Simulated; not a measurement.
**TlHgS2: reading a single point**

```yaml
crystal:
  lattice:
    - [0.00000, 5.59091, 0.00000]
    - [6.09653, -2.79545, 0.00000]
    - [3.41793, 0.00000, -6.38378]
  atoms:
    - { symbol: S, position: [0.53570, 0.07140, 0.71010] }
    - { symbol: S, position: [0.46430, 0.92860, 0.28990] }
    - { symbol: Tl, position: [0.17520, 0.35040, 0.36860] }
    - { symbol: Tl, position: [0.82480, 0.64960, 0.63140] }
    - { symbol: Hg, position: [0.24930, 0.00000, 0.00000] }
    - { symbol: Hg, position: [0.75070, 0.00000, 0.00000] }
    - { symbol: S, position: [0.17830, 0.35660, 0.90930] }
    - { symbol: S, position: [0.82170, 0.64340, 0.09070] }
```

Level: r2SCAN, no spin polarisation; 500 eV; 5×5×4 Γ-centred mesh; cold occupations (width 0.1914 eV); the program, fixed geometry.

Problem. What do density and ELF say about some of the short contacts?

Solution. S–Hg at 2.39 Å: least valence density 0.61 e/Å³ and ELF 0.40 there. Hg–Hg at 2.79 Å: least valence density 0.31 e/Å³ and ELF 0.15 there. Tl–S at 3.29 Å: least valence density 0.12 e/Å³ and ELF 0.15 there. Both are smooth PAW fields, read partly inside the augmentation spheres.

Problem. Metal or insulator?

Solution. It is a metal, with about 9.3 states/eV a cell as the mean within 0.25 eV of the Fermi level, mostly S p (83 %).

Problem. Which atom feels the largest force, and which way?

Solution. The largest is on S1 (and as large on other atoms): 2.52 eV/Å, components (-0.42, 0.00, 2.49). It makes 143° with the line to a nearest neighbour, Hg5 at 2.39 Å, pointing away from it.

Problem. What does the stress say?

Solution. The pressure is 6.5 GPa (compression positive), so with the atoms held at these fractions the cell would first expand; the forces are large, so a full relaxation may end otherwise. The principal stresses 4.1, 5.8, 9.6 GPa differ, so its shape would change too.

Problem. What is the formation energy?

Solution. 0.24 eV an atom against the elements' usual phases (free molecules for gases, crystals otherwise, with no correction for O₂ or N₂), so at this geometry it isn't bound against them. Relaxing would lower it.

Origin: a known structure type with other elements, at an estimated volume, so it need not be a known compound. Caveats: many states at the Fermi level without spin polarisation, so a magnetic state may lie lower; atoms or cell far from equilibrium; wide smearing.

The run behind this (8 atoms in its input) needed 2.2 min of wall time on one thread (processor not recorded). The program was a development build.
